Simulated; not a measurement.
# SiO2: a single-point run

The task is a single-point run on SiO2. The structure is shown as the input types it. The cell is built on a prototype (fluorite) and needn't be the phase found in nature.

Program: an electronic-structure code. Level of theory: density functional or hybrid calculation with the settings of its input, plane waves (as first typed). These are calculated values, not measurements.

2 further runs of the same task are left out: 1 for a known fault of the program, 1 that didn't finish.

## (1) The structure to begin with

It takes space group Fm-3m (No. 225, cubic). The conventional cell has a = 4.528 Å, b = 4.528 Å, c = 4.528 Å, α = 90.00°, β = 90.00°, γ = 90.00°. Si (site symmetry m-3m) has 8 O at 1.96 Å as nearest neighbours. O (site symmetry -43m) is surrounded by 4 Si at 1.96 Å.

As a file:

```cif
data_structure
_symmetry_space_group_name_H-M 'Fm-3m'
_symmetry_Int_Tables_number 225
_cell_length_a 4.5283
_cell_length_b 4.5283
_cell_length_c 4.5283
_cell_angle_alpha 90.000
_cell_angle_beta 90.000
_cell_angle_gamma 90.000
_cell_volume 92.86
loop_
_atom_site_label
_atom_site_type_symbol
_atom_site_symmetry_multiplicity
_atom_site_Wyckoff_symbol
_atom_site_fract_x
_atom_site_fract_y
_atom_site_fract_z
_atom_site_occupancy
Si1 Si 4 a 0.00000 0.00000 0.00000 1
O1 O 8 c 0.25000 0.75000 0.75000 1
```

## (2) Running it

Contents of input.yaml:

```yaml
crystal:
  lattice:
    - [0.0, 2.2641691167, 2.2641691167]
    - [2.2641691167, 0.0, 2.2641691167]
    - [2.2641691167, 2.2641691167, 0.0]
  atoms:
    - { symbol: Si, position: [0.0, 0.0, 0.0] }
    - { symbol: O, position: [0.25, 0.25, 0.25] }
    - { symbol: O, position: [0.75, 0.75, 0.75] }
kpoints:
  mp_grid: { grid: [4, 4, 4] }
hamiltonian:
  xc: hse06
scf:
  occupations: { method: methfessel_paxton, width: 1.5 }
  n_extra_bands: 4
output:
  forces: true
  stress: true
  eigenvalues: true
```

The run is started by

```bash
dft run input.yaml --threads 4 --pin off --max-ram 3686MiB --backend cpu --events-out ev --progress --plain --runs-dir out
```

**Question.** How will this run end, and is anything wrong with its input?

The program finished normally, with warnings (stress exchange threshold loose, stress scf threshold loose). Its log warns: «output.stress: scf.convergence.dr2_threshold = 1e-7 eV (the SCF's general default) is looser than the 3e-10 eV advised for a printed stress (1e-10 eV for each atom of the ...»

Look at the input: scf.occupations.method is methfessel_paxton; scf.occupations.width is 1.5. Occupations are smeared over electronvolts, wider than many features of the bands.

Run again and compare: delete scf.occupations.width (the default then holds) and set scf.occupations.method to fixed.

Of two timed runs behind this (inputs of 3 atoms), the shorter took 17 s of wall time and the longer 18 s, on 4 threads (processor not recorded). Among them: HSE06 single point, 18 s. The program was a development build.
